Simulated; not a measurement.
An input:

```yaml
crystal:
  lattice:
    - [5.7885061458, 0.0, 0.0]
    - [0.0, 5.7885061458, 0.0]
    - [0.0, 0.0, 5.7885061458]
  atoms:
    - { symbol: Mg, position: [1.0, 0.0, 1.0] }
    - { symbol: Mg, position: [0.5, 0.5, 0.5] }
    - { symbol: Mg, position: [0.25, 1.0, 0.5] }
    - { symbol: Mg, position: [0.75, 1.0, 0.5] }
    - { symbol: Mg, position: [0.5, 0.25, 0.0] }
    - { symbol: Mg, position: [0.5, 0.75, 0.0] }
    - { symbol: Mg, position: [0.0, 0.5, 0.25] }
    - { symbol: Mg, position: [0.0, 0.5, 0.75] }
hamiltonian:
  xc: rpbe
  pseudopotentials:
    kind: paw
    paw:
      Mg: "pseudopotentials/Mg.paw"
basis:
  ecutwfc: 420
  fft_grid_basis: typed
kpoints:
  mp_grid: { grid: [6, 6, 6], shift: [0, 0, 0] }
magnetization:
  spin_polarized: false
scf:
  occupations: { method: fermi_dirac, width: 0.1 }
```

Terminal output

```
Engine: dft, aarch64-unknown-linux-gnu
Pseudopotentials: kind: paw
Pseudopotential: Mg, paw, valence charge 10, recommended cutoff 420 eV (normal) 
Functional definition: RPBE
  parameter kappa = 0.804
  parameter beta = 0.06672455060314922
  exchange = rpbe_x(kappa = kappa, mu = beta*pi^2/3)
  correlation = pbe_c(beta = beta)
Crystal: 8 atoms, lattice volume = 193.954 Å³
Basis set: ecut = 420 eV, 3791 PW (Γ)
Bands: 48, of which v1, the nominal top of the filled ones, is band 40 counted from 1 (39 counted from 0)
Symmetry: 48 space group operations
Space group: Pm-3n (ITA 223), of the structure as read, at distance tolerance 5.8e-5 Å
k-points: 20 of 216
Non-local potential: Mg, projectors of the file, l = 0: 3, l = 1: 2, l = 2: 1
PAW form: soft (Blöchl's): semilocal exchange-correlation on the pseudo side does not see the compensation charge
PAW frozen core: Mg, regenerated for the run's functional, and the local potential with it (the file was generated under x = pbe(κ = 0.804, μ = 0.2195149727645171), c = pbe(β = 0.06672455060314922))
PAW one-centre angular grid: Mg, 110 points (default); XC on 64 Gauss nodes
Initial density: superposition of atomic densities (neutral atoms: chi_scale 0, normalization atom), corrected by the library's trained network
Initial wavefunctions: pseudopotential atomic-orbital guess
Functional: x = rpbe, c = pbe(β = 0.06672455060314922)
SCF iter   1: F=—  HF=-15412.671654 eV  |F-HF|=—  |Δ(HF+E_count)|=         —  Δρ=2.38e-3  dr2=4.99e-3  ethr=1.77e-3  ⟨swp⟩=9.8  Hψ=4651  notcnv=0  defer=2
SCF iter   2: F=—  HF=-15412.668896 eV  |F-HF|=—  |Δ(HF+E_count)|=   2.76e-3  Δρ=9.88e-4  dr2=1.45e-3  ethr=6.24e-6  ⟨swp⟩=2.0  Hψ=1923  notcnv=0
SCF iter   3: F=—  HF=-15412.669001 eV  |F-HF|=—  |Δ(HF+E_count)|=   1.05e-4  Δρ=3.34e-4  dr2=3.51e-4  ethr=1.81e-6  ⟨swp⟩=3.0  Hψ=1939  notcnv=0
SCF iter   4: F=—  HF=-15412.669011 eV  |F-HF|=—  |Δ(HF+E_count)|=   1.06e-5  Δρ=5.52e-5  dr2=3.66e-6  ethr=4.39e-7  ⟨swp⟩=2.0  Hψ=1124  notcnv=0
SCF iter   5: F=—  HF=-15412.669014 eV  |F-HF|=—  |Δ(HF+E_count)|=   2.99e-6  Δρ=9.30e-6  dr2=2.78e-7  ethr=4.58e-9  ⟨swp⟩=3.0  Hψ=1687  notcnv=0
SCF iter   6: F=-15412.669014 eV  HF=-15412.669014 eV  |F-HF|=3.02e-9  |Δ(HF+E_count)|=   4.37e-8  Δρ=2.25e-6  dr2=1.35e-8  ethr=1.25e-10  ⟨swp⟩=3.0  Hψ=2000  notcnv=0
SCF 1 converged in 6 iterations: F = -15412.669014 eV  dr2 = 1.35e-8
SCF converged after 6 iterations
Free energy (F): -15412.669014 eV
Harris-Foulkes:  -15412.669014 eV  (|F-HF|=3.02e-9)
Internal energy: -15412.545766 eV  (E = F + TS)
E sigma→0 (E₀):  -15412.607390 eV
Entropy (-TS):   -0.123248 eV (-15.406 meV/atom)
Fermi energy:    5.228003 eV
--- Per-component energies (eV) ---
  E_band       = -2891.797221
  E_kinetic    = 594.955064
  E_local      = -13159.694384  (includes V_loc(G=0)·N_el)
  E_nonlocal   = 765.077682
  E_hartree    = 4709.488392
  E_xc         = -226.231011
  E_vxc        = -290.577747  (∫ρ·V_xc dr)
  E_paw        = -2361.008898  (= ΣΔE_a)
  E_vpaw       = -220.530828  (= ΣTr[D̂ρ^β])
  E_aug_tail   = -0.000041  (compensation charges beyond the density's cutoff)
  E_ewald      = -5734.928235
  E_core_change = -0.204337  (= ΣΔE_core)
  E_smearing   = -0.123248  (= −TS)
  E_closure    = 0.000000  (closes the sum)
  Σ components = -15412.669014   (vs F -15412.669014, Δ=0.00e0)
```

Launched by

```sh
dft run input.yaml --threads 4 --pin off --max-ram 8192MiB --backend cpu --events-out ev --progress --plain --runs-dir out
```

On 4 threads of Arm Neoverse V1 (shared host) this took about 1.9 s of wall time and 7 s of CPU time, with 0.5 GiB at the peak.
